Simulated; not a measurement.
Method: DFT PBE, scalar-relativistic, plane waves, PAW. All cells share a 420 eV cutoff and Γ-centred k meshes spaced about 0.3 Å⁻¹ or finer (0.25 for metals, 2π included). These runs have no spin polarisation.

A search over trial structures of NiBH gave this relaxed cell.

```yaml
crystal:
  lattice:
    - [2.86740, 0.00000, 0.00000]
    - [0.00000, 2.86740, 0.00000]
    - [0.00000, 0.00000, 5.22134]
  atoms:
    - { symbol: Ni, position: [0.50000, 0.00000, 0.14724] }
    - { symbol: Ni, position: [0.00000, 0.50000, 0.85276] }
    - { symbol: B, position: [0.50000, 0.00000, 0.74526] }
    - { symbol: B, position: [0.00000, 0.50000, 0.25474] }
    - { symbol: H, position: [0.50000, 0.00000, 0.50254] }
    - { symbol: H, position: [0.00000, 0.50000, 0.49746] }
```

Wave vectors count in units of this cell's reciprocal vectors.

Q: Does it survive phonon and random-displacement tests?

A: No. The phonons on a 4×4×1 q mesh of the computed 6-atom cell go imaginary, to 141i cm⁻¹ at q = (-0.50, -0.50, 0.00). (Phonon run: 12×12×6 k mesh, Gaussian smearing of 0.10 eV.) With atoms moved at random and symmetry off, it falls by 139 meV/atom into P-1 (No. 2). Conventional cell: a = 3.868 Å, b = 3.971 Å, c = 7.697 Å, α = 84.3°, β = 89.9°, γ = 75.3°. Ni on its first site is surrounded by 1 H at 1.68 Å and 5 B at 2.02–2.15 Å; around Ni on its second site lie 1 H at 1.63 Å and 5 B at 2.03–2.30 Å; around B on its first site lie 1 H at 1.51 Å, 2 B at 1.78–1.88 Å and 5 Ni at 2.02–2.15 Å; H on its first site is surrounded by 1 B at 1.51 Å and 2 Ni at 1.63–1.68 Å; 2 more sites not described.

```
Ni B H
1.0
     3.86760    0.00000    0.00000
     1.00776    3.84083    0.00000
     0.01898    0.78365    7.65747
Ni B H
4 4 4
Cartesian
  1.9758 2.9190 6.5127
  3.9203 4.4444 6.8044
  0.9741 0.1801 0.8531
  2.9185 1.7055 1.1448
  0.9424 2.2836 0.7483
  3.9355 3.4966 1.7137
  3.9519 2.3409 6.9092
  0.9589 1.1279 5.9437
  1.4314 1.3825 1.8548
  3.9148 3.4993 2.9247
  3.4630 3.2419 5.8026
  0.9795 1.1252 4.7327
```

Spin polarisation was left out, though Ni can carry moments; a magnetic state may lie lower. Phonons of metals hang on the k mesh and the smearing.

Wall time of the runs, where recorded: PBE cell relaxation (2 runs, 6 to 12 atoms), 43 s to 9.7 min each on 1 to 4 threads; PBE phonon run, 9.2 min on 3 threads. They ran on Intel Xeon Platinum 8259CL (Skylake/Cascade Lake). Launch command of the longest: `dft run input.yaml --threads 4 --pin off --max-ram 10240MiB --backend cpu --events-out ev --progress --plain --runs-dir out`. The times give a sense of scale, and aren't a controlled comparison. The hosts were shared, so the times are rough. The program was a development build.
